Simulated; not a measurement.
BeSe built on the zincblende prototype, relaxed with r2SCAN. The symmetry is F-43m (No. 216, cubic); conventional cell a = 5.162 Å, 17.19 Å³ an atom. Be is surrounded by 4 Se at 2.24 Å; Se is surrounded by 4 Be at 2.24 Å.

The axes x, y and z are those of this cell:
```
CELL_PARAMETERS angstrom
0.00000 2.58104 2.58104
2.58104 0.00000 2.58104
2.58104 2.58104 0.00000
ATOMIC_POSITIONS crystal
Be 0.00000 0.00000 0.00000
Se 0.25000 0.25000 0.25000
```

Unstrained: With PBE the valence top lies at Γ and the conduction bottom at X, 2.656 eV higher; the smallest vertical gap, at Γ, is 4.289 eV. r2SCAN gives an indirect gap of 3.125 eV, from Γ to X; the least direct gap is 5.036 eV at Γ. HSE06 gives an indirect gap of 3.489 eV, from Γ to X; the least direct gap is 5.375 eV at Γ. Meshes: PBE 8×8×8, r2SCAN 8×8×8, HSE06 6×6×6. Strains are changes of length per length. After each strain the atoms were relaxed again with r2SCAN within the symmetry that the strain leaves, so tilts or polar shifts that break it weren't tested; points keep the names that they have in the unstrained zone. Calculated for a static, non-magnetic cell.

(1) Apply uniaxial -4.0 % along x, other directions held. How far does the gap move, against the unstrained cell?

(2) One strain changed the r2SCAN stress by xx -1.39, yy -1.39, zz -3.90 GPa (compression positive) and the gap by -0.057 eV (PBE), -0.063 eV (r2SCAN), -0.059 eV (HSE06). Which kind of strain was it, and roughly how large?

(3) Estimate what epitaxial -0.5 % in the xy plane, free normal strain +0.39 % does to the gap.

(4) Estimate what uniaxial +4.0 % along [111], other directions held does to the gap.

(5) Apply isotropic +2.0 % on every length. How far does the gap move, against the unstrained cell?

Results:

(1) PBE: the gap goes from 2.656 to 2.240 eV (-0.416 eV); the X points, equivalent before, split by 288 meV, and the conduction bottom lies at those like (0, 1/2, 1/2); with r2SCAN the top three valence levels at Γ, degenerate before, become 1+2 from the top over 217 meV. r2SCAN: the gap goes from 3.125 to 2.697 eV (-0.428 eV); the X points, equivalent before, split by 303 meV, and the conduction bottom lies at those like (0, 1/2, 1/2). HSE06: the gap goes from 3.489 to 3.057 eV (-0.432 eV); the X points, equivalent before, split by 299 meV, and the conduction bottom lies at those like (0, 1/2, 1/2). The r2SCAN energy rises by 11.9 meV an atom.

(2) Uniaxial +3.0 % along z, other directions held. The pattern of the stress gives the kind; the size needs the stiffness, so it is an estimate.

(3) PBE: the gap goes from 2.656 to 2.606 eV (-0.050 eV); the X points, equivalent before, split by 61 meV, and the conduction bottom lies at those like (0, 1/2, 1/2); with r2SCAN the top three valence levels at Γ, degenerate before, become 2+1 from the top over 50 meV. r2SCAN: the gap goes from 3.125 to 3.074 eV (-0.051 eV); the X points, equivalent before, split by 64 meV, and the conduction bottom lies at those like (0, 1/2, 1/2). HSE06: the gap goes from 3.489 to 3.438 eV (-0.051 eV); the X points, equivalent before, split by 63 meV, and the conduction bottom lies at those like (0, 1/2, 1/2). The r2SCAN energy rises by 0.4 meV an atom.

(4) PBE: the gap goes from 2.656 to 2.632 eV (-0.024 eV); with r2SCAN the top three valence levels at Γ, degenerate before, become 2+1 from the top over 262 meV. r2SCAN: the gap goes from 3.125 to 3.092 eV (-0.033 eV). HSE06: the gap goes from 3.489 to 3.465 eV (-0.024 eV). The r2SCAN energy rises by 13.9 meV an atom.

(5) PBE: the gap goes from 2.656 to 2.773 eV (+0.117 eV). r2SCAN: the gap goes from 3.125 to 3.240 eV (+0.115 eV). HSE06: the gap goes from 3.489 to 3.611 eV (+0.122 eV). The r2SCAN energy rises by 14.5 meV an atom.

Spin-orbit coupling is left out.

The meshes of the hybrids are coarse, so their gaps aren't converged to the digits shown.

The splittings at Γ are without spin-orbit coupling, which regroups them where it is of like size or larger.

Wall-clock times with 2 atoms in the input: PBE single point (6 runs), 0.69 to 1.3 s each; r2SCAN single point (6 runs), 1.5 to 2.7 s each; HSE06 single point (6 runs), 19 to 26 s each. They ran on 4 threads of Arm Neoverse V1. Launch command: `dft run input.yaml --threads 4 --pin off --max-ram 4608MiB --backend cpu --events-out ev --progress --plain --runs-dir out`. Each time covers all that its run computed. The hosts were shared with other jobs. The program was a development build.
